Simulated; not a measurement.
InAs: from a first guess to the relaxed wurtzite type

First guess:

```xyz
4
Lattice="4.4693 0.0000 0.0000 -2.2346 3.8705 0.0000 0.0000 0.0000 7.2849" Properties=species:S:1:pos:R:3 pbc="T T T"
In    0.0000    2.5803    0.0000
In    2.2346    1.2902    3.6425
As    0.0000    2.5803    2.7391
As    2.2346    1.2902    6.3816
```

Method: DFT, PBE, PAW with the program's default frozen-core files, scalar-relativistic.

Cell and atoms relax within the symmetry of the start on a 11×11×6 k mesh with 0.08 eV Fermi–Dirac smearing.

The start is built from a prototype, known or not as a phase of this compound; the cutoff is 420 eV.

Spin–orbit coupling is left out, though it moves levels of the heavy atoms by tenths of an eV or more.

(1) What is the pressure of the first guess?

(2) What does it relax to?

(3) How much energy does the relaxation release?

Results:

(1) -2.60 GPa.

(2) a = 4.365 Å, b = 4.365 Å, c = 7.173 Å, α = 90.00°, β = 90.00°, γ = 120.00° (conventional cell), 29.59 Å³ per atom:
```xyz
4
Lattice="4.3650 0.0000 0.0000 -2.1825 3.7802 0.0000 0.0000 0.0000 7.1735" Properties=species:S:1:pos:R:3 pbc="T T T"
In    0.0000    2.5201    0.0054
In    2.1825    1.2601    3.5921
As    0.0000    2.5201    2.6919
As    2.1825    1.2601    6.2786
```

(3) 17 meV/atom.

Timing: the run behind this (4 atoms in its input) needed 2.2 min of wall time on one thread (processor not recorded). The program was a development build.
